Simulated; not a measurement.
# AlIn2N3: balancing the decomposition

These are results of DFT PBE, scalar-relativistic, plane waves, PAW, not measurements. All cells share a 420 eV cutoff and Γ-centred k meshes spaced at most about 0.3 Å⁻¹ (2π included). No spin polarisation.

Energies over the elements count from the elements' standard structures at the same level (N₂ as a molecule), with no fitted energy shifts.

All energies are static (0 K, no zero-point motion).

A trial structure of AlIn2N3 (reached from: Al and In ordered on zinc blende sites; relaxed: space group I-4m2 (No. 119), a = 3.402 Å, c = 14.566 Å) has a formation energy of -0.304 eV/atom. At its composition the lowest mixture among the elements and 5 reference phases computed alike (others may be missing) consists of these:

| phase | source | ΔE_f (eV/atom) |
| --- | --- | --- |
| In (solid) | element | -0.002 |
| N2 (gas) | element | 0.000 |
| AlN (P6_3mc) | COD | -1.368 |

The lowest database cell of In (-0.002) lies slightly below the reference, hence the non-zero entry.

Problem. Write the balanced decomposition and find its energy per atom, per formula unit and per mole of formula units.

Solution. Balancing Al, In and N gives AlIn2N3 → 2 In + N2 + AlN. The left side holds 6 atoms, and the products take 2/6 (In), 2/6 (N2) and 2/6 (AlN) of them. The mixture therefore lies at 2/6 × (-0.002) + 2/6 × (0.000) + 2/6 × (-1.368) = -0.457 eV/atom. The reaction energy is -0.457 − (-0.304) = -0.153 eV/atom. Times 6 atoms that is -0.918 eV per AlIn2N3, and times 96.485 it is -89 kJ per mole of AlIn2N3. Decomposition is downhill, so the trial structure is unstable against this mixture. Entropy of the gas would favour the products further at finite temperature.
